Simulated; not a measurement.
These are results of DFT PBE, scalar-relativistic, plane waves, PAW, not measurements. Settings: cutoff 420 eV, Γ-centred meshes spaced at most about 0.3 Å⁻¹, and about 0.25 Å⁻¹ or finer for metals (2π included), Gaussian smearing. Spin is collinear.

All energies are static (0 K, no zero-point motion).

Compare these two cells of Y2ScAs3, each relaxed at this level.

A. (parallel moments up to 0.3 μB) Space group P-6m2 (No. 187), hexagonal, a = 4.575 Å, c = 7.611 Å. Y has 6 As at 3.12 Å, 1 Y at 3.32 Å, 3 Sc at 3.40 Å and 3 As at 3.40 Å; Sc has 3 As at 2.64 Å and 6 Y at 3.40 Å; As on its first site is surrounded by 3 As at 2.64 Å and 6 Y at 3.12 Å; around As on its second site lie 3 Sc at 2.64 Å and 6 Y at 3.40 Å; As on its third site is surrounded by 3 As at 2.64 Å and 6 Y at 3.12 Å.

B. (parallel moments up to 0.7 μB) Space group P6/mmm (No. 191), hexagonal, a = 6.742 Å, c = 4.052 Å. Y has 6 As at 2.81 Å, 5 Y at 3.89–4.05 Å and 3 Sc at 3.89 Å; Sc is surrounded by 6 Y at 3.89 Å, 12 As at 3.93 Å and 2 Sc at 4.05 Å; As has 4 Y at 2.81 Å, 4 As at 3.37 Å and 4 Sc at 3.93 Å.

Task: Which form is favoured at zero pressure, and by what margin per atom?

Result: A is lower, by 95 meV/atom. A has space group P-6m2 (No. 187), 23.0 Å³/atom and no gap on its mesh; B has space group P6/mmm (No. 191), 26.6 Å³/atom and no gap. Counting As atoms around Sc and Y (those within 1.25 times the shortest such distance or 1.15 times the sum of covalent radii, 1.27 where that leaves under three; a plus sign parts nearer from farther groups; the shortest distance is added where it exceeds 1.18 times the sum of covalent radii), A has Y 6+3, Sc 3 and B has Y 6, Sc 12 from 3.9 Å. The denser one is the lower, and pressure would at first widen the difference. Both come from invented guesses.

Another magnetic order may lie lower. Cells relaxed within their symmetry can be saddle points.
